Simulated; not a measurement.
How long does this run take?

```yaml
crystal:
  lattice:
    - [11.544, 0.0, 0.0]
    - [0.0, 4.383, 0.0]
    - [0.0, 0.0, 3.571]
  atoms:
    - { symbol: V, position: [0.1483099768, 0.3879077401, 0.0102038096] }
    - { symbol: V, position: [0.3516900232, 0.6120922599, 0.5102038096] }
    - { symbol: V, position: [0.8516900232, 0.3879077401, 0.0102038096] }
    - { symbol: V, position: [0.6483099768, 0.6120922599, 0.5102038096] }
    - { symbol: O, position: [0.1445958008, 0.0265815676, 0.0102316037] }
    - { symbol: O, position: [0.3554041992, 0.9734184324, 0.5102316037] }
    - { symbol: O, position: [0.8554041992, 0.0265815676, 0.0102316037] }
    - { symbol: O, position: [0.6445958008, 0.9734184324, 0.5102316037] }
    - { symbol: O, position: [0.3188575318, 0.5065782433, 0.0101553986] }
    - { symbol: O, position: [0.1811424682, 0.4934217567, 0.5101553986] }
    - { symbol: O, position: [0.6811424682, 0.5065782433, 0.0101553986] }
    - { symbol: O, position: [0.8188575318, 0.4934217567, 0.5101553986] }
    - { symbol: O, position: [0.0, 0.4985973605, 0.0101183761] }
    - { symbol: O, position: [0.5, 0.5014026395, 0.5101183761] }
kpoints:
  mp_grid: { grid: [2, 5, 6] }
scf:
  occupations: { method: fermi_dirac, width: 0.02 }
hamiltonian:
  xc: r2scan
  pseudopotentials: { kind: paw, frozen_core: stored }
output:
  forces: true
  stress: true
  populations: true
  efg: { quadrupole_moments_barn: { V: -0.052, O: -0.02558 } }
```

```sh
dft run input.yaml --threads 1 --pin off --max-ram 3072MiB --backend cpu --events-out ev --progress --plain --runs-dir out
```

It runs on 1 thread of Intel Xeon Platinum 8488C (Sapphire Rapids) (x86_64; 16 cores open to the job, memory cap 3.0 GiB, no GPU), a shared host with a load of 0.2 a core.

Task: Estimate the wall time and the peak memory.

Result: About 47 s of wall time (47 s of CPU time) and 0.81 GiB. The run holds 112 valence electrons in 70 bands, about 4605 plane waves a k-point and 24 irreducible k-points, and took 10 SCF iterations. Times on a shared host vary by tens of per cent.
